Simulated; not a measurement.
## PtC: competing structures

Level of theory: DFT PBE, scalar-relativistic, plane waves, PAW. Settings: cutoff 420 eV, Γ-centred meshes no coarser than 0.19 Å⁻¹ for metals and 0.3 Å⁻¹ for insulators (2π included), Gaussian smearing.

Temperature and zero-point effects are left out. Larger cells and other orderings weren't all tried, so the list isn't exhaustive. The k mesh leaves about 4 meV/atom of noise in metals. Spin–orbit coupling is left out. No run is spin-polarised.

```
#           started from       space group  atoms  V (Å³/atom)  ΔE (meV/atom)  gap on mesh (eV)
1       zinc blende type   F-43m (No. 216)      2         13.1              0              0.00
2          wurtzite type  P6_3mc (No. 186)      4         13.2             48              0.00
3         rock salt type   Fm-3m (No. 225)      2         11.1            578              0.00
4  caesium chloride type   Pm-3m (No. 221)      2         11.1           1109              0.00
```

The lowest structure: Space group F-43m (No. 216), cubic, a = 4.718 Å. Pt is coordinated by 4 C at 2.04 Å; C is coordinated by 4 Pt at 2.04 Å. Its energy against the elements is 0.89 eV/atom, so it is unstable even against them. Energies over the elements count from the lowest elemental structures computed at the same level, with no empirical corrections.

```xyz
2
Lattice="0.0000 2.3590 2.3590 2.3590 0.0000 2.3590 2.3590 2.3590 0.0000" Properties=species:S:1:pos:R:3 pbc="T T T"
Pt    0.0000    0.0000    0.0000
C     3.5385    3.5385    3.5385
```

The second: Space group P6_3mc (No. 186), hexagonal, a = 3.224 Å, c = 5.846 Å. Around Pt lie 4 C at 2.03–2.12 Å; C has 4 Pt at 2.03–2.12 Å.

(1) Which structure would take over first under pressure, if all were incompressible?

## Answers

(1) Number 3, Fm-3m (No. 225), has the least ΔE/ΔV: 578 meV/atom over 13.13 − 11.14 Å³/atom, about 46 GPa. This crude estimate ignores compression.

Timing: 9 of the runs behind this took 2.5 s to 2.4 min of wall time each (median 29 s), on 1 to 4 threads of Arm Neoverse V2 (where recorded). Launch command of the longest: `dft run input.yaml --threads 1 --pin off --max-ram 2560MiB --backend cpu --events-out ev --progress --plain --runs-dir out`. Some hosts were shared, so the times are rough. The program was a development build.
